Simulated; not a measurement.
## TlBiS2 in the NaFeO2-type structure

Method: PBE, scalar-relativistic; no spin polarisation; PAW, 420 eV, Γ-centred 10×10×10 mesh, 0.05 eV Gaussian smearing. The datasets are the program's generated set soft_2.

```cif
data_structure
_symmetry_space_group_name_H-M 'R-3m:H'
_symmetry_Int_Tables_number 166
_cell_length_a 4.1568
_cell_length_b 4.1568
_cell_length_c 22.3467
_cell_angle_alpha 90.000
_cell_angle_beta 90.000
_cell_angle_gamma 120.000
_cell_volume 334.40
loop_
_atom_site_label
_atom_site_type_symbol
_atom_site_symmetry_multiplicity
_atom_site_Wyckoff_symbol
_atom_site_fract_x
_atom_site_fract_y
_atom_site_fract_z
_atom_site_occupancy
Tl1 Tl 3 b 0.66667 0.33333 0.83333 1
Bi1 Bi 3 a 0.00000 0.00000 0.00000 1
S1 S 6 c 0.33333 0.66667 0.92986 1
```

The start was a prototype's sites filled with these elements; the Crystallography Open Database holds the compound in this structure.

Problem. Which orbitals make up the states within about 0.6 eV of each band edge?

Solution. Valence edge: S 3p 72 %, Tl 6s 15 %. Conduction edge: Bi 6p 39 %, Tl 6p 32 %, S 3s 16 %. Shares are among the projected shells; the gap is 0.50 eV.

Density of states (tetrahedra, averaged over 0.4 eV; states/eV per cell of 4 atoms; energy in eV from the Fermi level; projections on Löwdin-orthogonalised atomic orbitals, summed over sites):

```csv
E,total,S 3p,Bi 6p,Tl 6p,Tl 6s,S 3s
-6.05,0.74,0.17,0.01,0.04,0.46,0.04
-5.65,3.86,1.05,0.24,0.17,2.26,0.11
-5.25,0.40,0.10,0.02,0.01,0.26,0.00
-4.85,0.61,0.30,0.18,0.05,0.05,0.01
-4.45,1.83,0.97,0.55,0.12,0.13,0.04
-4.05,2.03,1.13,0.60,0.10,0.12,0.05
-3.65,3.03,1.80,0.88,0.12,0.15,0.04
-3.25,3.10,1.90,0.84,0.10,0.17,0.05
-2.85,2.44,1.61,0.57,0.09,0.09,0.05
-2.45,2.95,2.18,0.34,0.28,0.07,0.04
-2.05,4.27,3.56,0.15,0.34,0.09,0.03
-1.65,3.31,2.83,0.08,0.14,0.13,0.02
-1.25,3.68,2.86,0.08,0.17,0.27,0.02
-0.85,2.53,1.84,0.07,0.08,0.30,0.02
-0.45,0.23,0.16,0.01,0.00,0.03,0.00
-0.05,0.00,0.00,0.00,0.00,0.00,0.00
0.35,0.03,0.00,0.01,0.01,0.00,0.01
0.75,0.36,0.04,0.13,0.11,0.01,0.05
1.15,1.21,0.17,0.47,0.36,0.03,0.15
1.55,2.20,0.34,0.84,0.68,0.04,0.22
1.95,2.80,0.49,1.28,0.71,0.04,0.17
2.35,3.57,0.73,1.72,0.83,0.03,0.10
2.75,3.21,0.79,1.46,0.73,0.03,0.05
3.15,1.62,0.45,0.62,0.42,0.01,0.02
3.55,1.30,0.36,0.37,0.42,0.01,0.02
3.95,3.68,0.91,0.78,1.49,0.04,0.04
```

The conduction edge mixes several shells, so no single label fits the gap.

Kohn–Sham gaps of semilocal functionals lie under measured ones, often by a third or more. These numbers lack spin–orbit coupling. The relaxed cell is 5 % larger in volume than the cell of this structure in the Crystallography Open Database (26.59 Å³/atom, 2006).

The PBE single point behind this (4 atoms in its input) needed 83 s of wall time on 2 threads of Arm Neoverse N1, with a peak memory of 0.95 GiB. The command was `dft run input.yaml --threads 2 --pin off --max-ram 2662MiB --backend cpu --events-out ev --progress --plain --runs-dir out`. The host was shared, so the time is rough. The program was a development build.
